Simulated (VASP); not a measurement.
TlBr in VASP 6.6.1, relaxation

INCAR

```
ENCUT = 600
PREC = Accurate
LWAVE = .FALSE.
EDIFFG = -5E-3
LCHARG = .FALSE.
LASPH = .TRUE.
NELM = 120
ISMEAR = -1
NBANDS = 17
ISIF = 3
NSW = 40
GGA = PE
IBRION = 1
EDIFF = 1E-7
SIGMA = 0.02
LREAL = .FALSE.
```

KPOINTS

```
KPOINTS created by Atomic Simulation Environment
0
Gamma
8 8 8
0 0 0
```

POSCAR

```
Tl Br
 1.0000000000000000
     0.0000000000000000    2.7064580000000000    2.7064580000000000
     2.7064580000000000    0.0000000000000000    2.7064580000000000
     2.7064580000000000    2.7064580000000000    0.0000000000000000
 Tl  Br
   1   1
Cartesian
  0.0000000000000000  0.0000000000000000  0.0000000000000000
  2.7064580000000000  2.7064580000000000  2.7064580000000000
```

The recommended PBE PAW datasets give the neutral cell 20 valence electrons.

Command

```
mpirun -np 1 vasp_std
```

OSZICAR

```
N       E                     dE             d eps       ncg     rms          rms(c)
DAV:   1     0.116851734349E+03    0.11685E+03   -0.11281E+04  1002   0.124E+03
DAV:   2     0.142501617754E+01   -0.11543E+03   -0.11191E+03  1203   0.266E+02
DAV:   3    -0.222300441169E+01   -0.36480E+01   -0.36380E+01  1139   0.416E+01
DAV:   4    -0.224374260044E+01   -0.20738E-01   -0.20736E-01  1267   0.348E+00
DAV:   5    -0.224393145951E+01   -0.18886E-03   -0.18886E-03  1156   0.316E-01    0.183E+01
DAV:   6    -0.218648403024E+01    0.57447E-01   -0.83476E-02  1095   0.180E+00    0.108E+01
DAV:   7    -0.218269698188E+01    0.37870E-02   -0.62045E-02  1128   0.141E+00    0.612E-01
DAV:   8    -0.218112996523E+01    0.15670E-02   -0.94313E-03  1051   0.670E-01    0.122E-01
DAV:   9    -0.218125735889E+01   -0.12739E-03   -0.57650E-04  1210   0.165E-01    0.101E-01
DAV:  10    -0.218129038745E+01   -0.33029E-04   -0.50897E-05  1085   0.543E-02    0.222E-02
...
DAV:   9    -0.562562467966E+01   -0.98835E-07   -0.18120E-07  1066   0.254E-03
   5 F= -.56256247E+01 E0= -.56256247E+01  d E =-.398828E-02
       N       E                     dE             d eps       ncg     rms          rms(c)
DAV:   1    -0.562823325732E+01   -0.26087E-02   -0.45475E-02   987   0.150E+00    0.286E-01
DAV:   2    -0.562601657406E+01    0.22167E-02   -0.41378E-03  1048   0.420E-01    0.924E-02
DAV:   3    -0.562568857924E+01    0.32799E-03   -0.11836E-03  1055   0.234E-01    0.669E-02
DAV:   4    -0.562568886546E+01   -0.28622E-06   -0.31698E-05  1059   0.324E-02    0.639E-03
DAV:   5    -0.562568751651E+01    0.13489E-05   -0.90976E-06  1158   0.191E-02    0.461E-03
DAV:   6    -0.562568745857E+01    0.57946E-07   -0.43923E-07  1089   0.453E-03
   6 F= -.56256875E+01 E0= -.56256875E+01  d E =-.627789E-04
```

Standard output (part)

```
POSCAR found type information on POSCAR TlBr
 POSCAR found :  2 types and       2 ions
 LDA part: xc-table for (Slater+PW92), standard interpolation
 POSCAR, INCAR and KPOINTS ok, starting setup
 WAVECAR not read
 entering main loop
 BRION: g(F)=  0.000E+00 g(S)=  0.133E+02
 bond charge predicted
 BRION: g(F)=  0.475E-60 g(S)=  0.103E+00 retain N=  1 mean eig= 0.90
 eig:   0.896
 bond charge predicted
 BRION: g(F)=  0.466E-60 g(S)=  0.424E-01 retain N=  1 mean eig= 2.39
 eig:   2.393
 bond charge predicted
 BRION: g(F)=  0.240E-60 g(S)=  0.519E-02 retain N=  1 mean eig= 1.79
 eig:   1.794
 bond charge predicted
 BRION: g(F)=  0.480E-60 g(S)=  0.727E-04 retain N=  1 mean eig= 1.60
 eig:   1.602
 bond charge predicted
 BRION: g(F)=  0.131E-62 g(S)=  0.225E-12 retain N=  1 mean eig= 1.60
 eig:   1.602
 reached required accuracy - stopping structural energy minimisation
```

From OUTCAR

```
k-points           NKPTS =     29   k-points in BZ     NKDIM =     29   number of bands    NBANDS=     17

   NELECT =      20.0000    total number of electrons

   dimension x,y,z NGX =    32 NGY =   32 NGZ =   32
   dimension x,y,z NGXF=    64 NGYF=   64 NGZF=   64

  energy-cutoff  :      600.00
  volume of cell :       77.21
      direct lattice vectors                 reciprocal lattice vectors
     0.000000000  3.379774023  3.379774023    -0.147938885  0.147938885  0.147938885
     3.379774023  0.000000000  3.379774023     0.147938885 -0.147938885  0.147938885
     3.379774023  3.379774023  0.000000000     0.147938885  0.147938885 -0.147938885

 k-points in reciprocal lattice and weights: KPOINTS created by Atomic Simulation Env
   0.00000000  0.00000000  0.00000000       0.002
   0.12500000  0.00000000  0.00000000       0.016
   0.25000000  0.00000000  0.00000000       0.016
   0.37500000  0.00000000  0.00000000       0.016
   0.50000000  0.00000000  0.00000000       0.008
   0.12500000  0.12500000  0.00000000       0.012
   0.25000000  0.12500000  0.00000000       0.047
   0.37500000  0.12500000  0.00000000       0.047
   ...

 E-fermi :   1.3749

 k-point     1 :       0.0000    0.0000    0.0000
  band No.  band energies     occupation
      1     -12.5874      2.00000
      2      -8.9395      2.00000
      3      -8.9395      2.00000
      4      -8.9395      2.00000
      5      -8.9295      2.00000
      6      -8.9295      2.00000
      7      -3.1098      2.00000
      8      -0.4493      2.00000
      9      -0.4493      2.00000
     10      -0.4493      2.00000
     11       7.1283      0.00000
     12       7.1283      0.00000
     13       7.1283      0.00000
     14       9.2242      0.00000
     15       9.2242      0.00000
     16       9.2242      0.00000
     17       9.5124      0.00000

 k-point     2 :       0.1250    0.0000    0.0000
  band No.  band energies     occupation
      1     -12.5682      2.00000
      2      -8.9392      2.00000
      3      -8.9381      2.00000
      4      -8.9381      2.00000
      5      -8.9309      2.00000
      6      -8.9309      2.00000
      7      -3.2657      2.00000
      8      -0.4310      2.00000
      9      -0.4310      2.00000
     10      -0.2370      2.00000
     11       6.1321      0.00000
     12       6.7049      0.00000
     13       6.7049      0.00000
     14       9.0359      0.00000
     15       9.4963      0.00000
     16       9.4963      0.00000
     17      10.5841      0.00000

 k-point     3 :       0.2500    0.0000    0.0000
  band No.  band energies     occupation
      1     -12.5214      2.00000
      2      -8.9448      2.00000
      3      -8.9448      2.00000
      4      -8.9390      2.00000
      5      -8.9244      2.00000
      6      -8.9244      2.00000
      7      -3.5809      2.00000
      8      -0.3842      2.00000
      9      -0.3842      2.00000
     10       0.2426      2.00000
     11       4.7578      0.00000
     12       5.9734      0.00000
     13       5.9734      0.00000
     14       9.0165      0.00000
     15      10.1677      0.00000
     16      10.1677      0.00000
     17      12.2028      0.00000

 ...

  Total        0.0000018      0.0000018      0.0000018     -0.0000000     -0.0000000     -0.0000000
  in kB        0.0000366      0.0000366      0.0000366     -0.0000000     -0.0000000     -0.0000000
  external PRESSURE =       0.0000366 kB  Pullay stress =       0.0000000 kB

 POSITION                                       TOTAL-FORCE (eV/Angst)
 -----------------------------------------------------------------------------------
      0.00000      0.00000     -0.00000         0.000000      0.000000      0.000000
      3.37977      3.37977      3.37977        -0.000000     -0.000000     -0.000000
 -----------------------------------------------------------------------------------
    total drift:                                0.000000     -0.000000     -0.000000

  FREE ENERGIE OF THE ION-ELECTRON SYSTEM (eV)
  ---------------------------------------------------
  free  energy   TOTEN  =        -5.6256874586 eV

  energy  without entropy=       -5.6256874585  energy(sigma->0) =       -5.62568746
```

```csv
ionic step,ΔE (meV/atom),volume (Å³),largest force (eV/Å),pressure (GPa),electronic steps
1,0.0,39.65,0.000,54.83,13
2,-1662.5,92.71,0.000,-2.06,14
3,-1701.2,85.73,0.000,-1.43,10
4,-1720.2,74.87,0.000,0.57,11
5,-1722.2,77.50,0.000,-0.07,9
6,-1722.2,77.21,0.000,0.00,6
```

It converged. Results: relaxed cell vector lengths 4.780, 4.780, 4.780 Å; relaxed cell volume 77.21 Å³.

 The volume moved far on the plane waves of the start cell, so a restart from CONTCAR is due.

On sound settings the PBE relaxation ends at 77.64 Å³.

The run took about 1.7 min on one core of a shared host (Intel Xeon Platinum 8488C) and held 0.2 GiB at most.
